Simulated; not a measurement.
# Structure relaxation of SiS₂

Method: DFT PBE, scalar-relativistic, plane waves, PAW. Cutoff 420 eV, Γ-centred k mesh, Gaussian smearing, no spin polarisation in the final step.

SiS₂ was placed on the sites of a reported VAu2 cell (Cmcm, No. 63), with Si in place of V, S in place of Au, at a guessed volume.

```xyz
6
Lattice="4.9912 -2.8304 0.0000 4.9912 2.8304 0.0000 0.0000 0.0000 5.5126" Properties=species:S:1:pos:R:3 pbc="T T T"
Si    4.9912   -1.5850    4.1344
Si    4.9912    1.5850    1.3781
S     6.6882   -1.2454    1.3781
S     3.2942   -1.2454    1.3781
S     6.6882    1.2454    4.1344
S     3.2942    1.2454    4.1344
```

Cell and atoms relax at zero pressure; the relaxation can't lower the symmetry of the start. After a coarse first stage the cell is made exact in the group found at 0.06 Å.

Energies over the elements count from the elements' standard structures at the same level, with no empirical corrections.

(1) Describe the relaxed structure.

(2) What are its volume, energy, density and gap?

## Answers

(1) It ends in Fmmm (No. 69). Conventional cell: a = 3.116 Å, b = 9.459 Å, c = 14.286 Å. Around Si lie 4 S at 2.19 Å; around S lie 2 Si at 2.19 Å.

```cif
data_structure
_symmetry_space_group_name_H-M 'Fmmm'
_symmetry_Int_Tables_number 69
_cell_length_a 3.1157
_cell_length_b 9.4592
_cell_length_c 14.2862
_cell_angle_alpha 90.000
_cell_angle_beta 90.000
_cell_angle_gamma 90.000
_cell_volume 421.04
loop_
_atom_site_label
_atom_site_type_symbol
_atom_site_symmetry_multiplicity
_atom_site_Wyckoff_symbol
_atom_site_fract_x
_atom_site_fract_y
_atom_site_fract_z
_atom_site_occupancy
Si1 Si 4 a 0.00000 0.00000 0.00000 1
S1 S 8 i 0.00000 0.00000 0.60793 1
```

(2) The volume per atom is 35.1 Å³. The density is 1.5 g/cm³, the energy over the elements is -0.167 eV/atom and the gap on the 10×10×10 mesh is 1.07 eV.

The final run used a 10×10×10 mesh on its 3-atom cell and 0.02 eV smearing. Weakly bound directions are ill-defined at this level, which has no dispersion term. Symmetry constrained the relaxation, so the result can be a saddle point. The steps took of the order of 5 core-minutes in all.